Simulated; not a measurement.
A run of the program is set up as follows.

input.yaml

```yaml
crystal:
  lattice:
    - [3.17167, 0.0, 0.0]
    - [0.0, 3.17167, 0.0]
    - [0.0, 0.0, 3.17167]
  atoms:
    - { symbol: Ge, position: [0.0, 0.0, 0.0] }
    - { symbol: Pd, position: [0.5, 0.5, 0.5] }
kpoints:
  mp_grid: { grid: [8, 8, 8] }
scf:
  occupations: { method: fermi_dirac, width: 0.05 }
hamiltonian:
  xc: pbe
  pseudopotentials: { kind: all_electron, datasets: crystal }
output:
  forces: true
  stress: true
  eigenvalues: true
  dos: { projected: false, de: 0.1, e_range: [-10, 10] }
```

Potentials or basis: all-electron PAW datasets made for the crystal.

Command:

```sh
$ dft run input.yaml --threads 1 --pin off --max-ram 3072MiB --backend cpu --events-out ev --progress --plain --runs-dir out
```

(1) Estimate the pressure.

(2) Estimate the band gap on the k mesh.

Results:

(1) 0.3 GPa.

(2) none (metal or under the smearing width).

Caveat: the program warned that the printed levels may be off, so bands, gaps and densities of states are rough; the density of states is complete only up to the lowest level of the last band computed.

Run time: the run behind this (2 atoms in its input) took 17 s of wall time on one thread of Intel Xeon at 2.5 GHz (Skylake/Cascade Lake), with a peak memory of 0.47 GiB. The host was shared with other jobs. The program was a development build.
